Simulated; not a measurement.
All numbers below come from an electronic-structure code, DFT PBE, scalar-relativistic, plane waves, PAW. All cells share a 420 eV cutoff and Γ-centred k meshes spaced at most about 0.3 Å⁻¹ (about 0.25 or finer for metals, 2π included). No spin polarisation.

Temperature and zero-point effects are left out.

Problem. Order these relaxed structures of AlAs₅ by energy, lowest first, with the energy over the lowest of them.
A.

```cif
data_structure
_symmetry_space_group_name_H-M 'P4/mmm'
_symmetry_Int_Tables_number 123
_cell_length_a 6.4619
_cell_length_b 6.4619
_cell_length_c 3.8429
_cell_angle_alpha 90.000
_cell_angle_beta 90.000
_cell_angle_gamma 90.000
_cell_volume 160.47
loop_
_atom_site_label
_atom_site_type_symbol
_atom_site_symmetry_multiplicity
_atom_site_Wyckoff_symbol
_atom_site_fract_x
_atom_site_fract_y
_atom_site_fract_z
_atom_site_occupancy
Al1 Al 1 d 0.50000 0.50000 0.50000 1
As1 As 4 m 0.31429 0.00000 0.50000 1
As2 As 1 a 0.00000 0.00000 0.00000 1
```

B.

```cif
data_structure
_symmetry_space_group_name_H-M 'P-3m1'
_symmetry_Int_Tables_number 164
_cell_length_a 3.9904
_cell_length_b 3.9904
_cell_length_c 10.1073
_cell_angle_alpha 90.000
_cell_angle_beta 90.000
_cell_angle_gamma 120.000
_cell_volume 139.38
loop_
_atom_site_label
_atom_site_type_symbol
_atom_site_symmetry_multiplicity
_atom_site_Wyckoff_symbol
_atom_site_fract_x
_atom_site_fract_y
_atom_site_fract_z
_atom_site_occupancy
Al1 Al 1 b 0.00000 0.00000 0.50000 1
As1 As 2 d 0.33333 0.66667 0.62451 1
As2 As 2 d 0.33333 0.66667 0.86056 1
As3 As 1 a 0.00000 0.00000 0.00000 1
```

Solution. B (0 meV/atom), A (523 meV/atom). Forms: B P-3m1; A P4/mmm. Counting As atoms around Al (those within 1.25 times the shortest such distance or 1.15 times the sum of covalent radii; the shortest distance is added where it is long for a bond): B has Al 6; A has Al 8 from 3.4 Å. B and A both hold As–As pairs. Both come from invented guesses. The lowest form computed isn't among them: it has space group P-3m1 (No. 164), 24.0 Å³/atom and lies 188 meV/atom below the best shown. Even the lowest of the cells shown lies +0.11 eV/atom against the elements.

Cells relaxed within their symmetry can be saddle points. Some candidate types were left out of the draw beforehand, so a known form may be missing.
